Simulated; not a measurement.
Level of theory: DFT PBE, scalar-relativistic, plane waves, PAW. All cells share a 420 eV cutoff and Γ-centred k meshes spaced at most about 0.3 Å⁻¹ (about 0.25 or finer for metals, 2π included). No spin polarisation.

Temperature and zero-point effects are left out.

Compare these two cells of Hf3SnSe8, each relaxed at this level.

A. Space group P-3m1 (No. 164), trigonal, a = 3.797 Å, c = 28.197 Å. Hf on a site of symmetry 3m is surrounded by 6 Se at 2.69 Å; Hf on a site of symmetry -3m has 6 Se at 2.69 Å; around Sn lie 6 Se at 2.72 Å; around Se on its first site lie 3 Hf at 2.69 Å; Se on its second site has 3 Hf at 2.69 Å; 2 more sites not described.

B. Space group P-3m1 (No. 164), trigonal, a = 7.620 Å, c = 7.148 Å. Around Hf lie 6 Se at 2.69–2.70 Å; Sn is surrounded by 6 Se at 2.75 Å; Se on a site of symmetry 3m has 3 Hf at 2.70 Å; around Se on a site of symmetry m lie 2 Hf at 2.69 Å and 1 Sn at 2.75 Å.

Problem. Which placement of the atoms is lower in energy, and by how much?

Solution. A is lower, by 36 meV/atom. The two share one framework of sites and differ in which element sits where. A has Hf and Sn ordered on cadmium iodide sites, space group P-3m1 (No. 164), 29.3 Å³/atom and a gap of 0.44 eV on its mesh; B has Hf and Sn ordered on cadmium iodide sites, space group P-3m1 (No. 164), 30.0 Å³/atom and no gap. Counting Se atoms around Hf and Sn (those within 1.25 times the shortest such distance or 1.15 times the sum of covalent radii, 1.27 where that leaves under three), A and B both have Hf 6, Sn 6. Both come from invented guesses. Shaken at random and relaxed again, A came back.

No dispersion correction is applied, so the spacing and binding between layers, chains or molecules are poorly described (P-3m1 at 29.3 Å³/atom, P-3m1 at 30.0 Å³/atom), and this can change margins and order among such cells. Spin–orbit coupling, which can matter for Hf, is left out. Kohn–Sham gaps at this level usually fall short of measured ones. The zero gap of P-3m1 at 30.0 Å³/atom may come from the functional, which often closes small gaps.
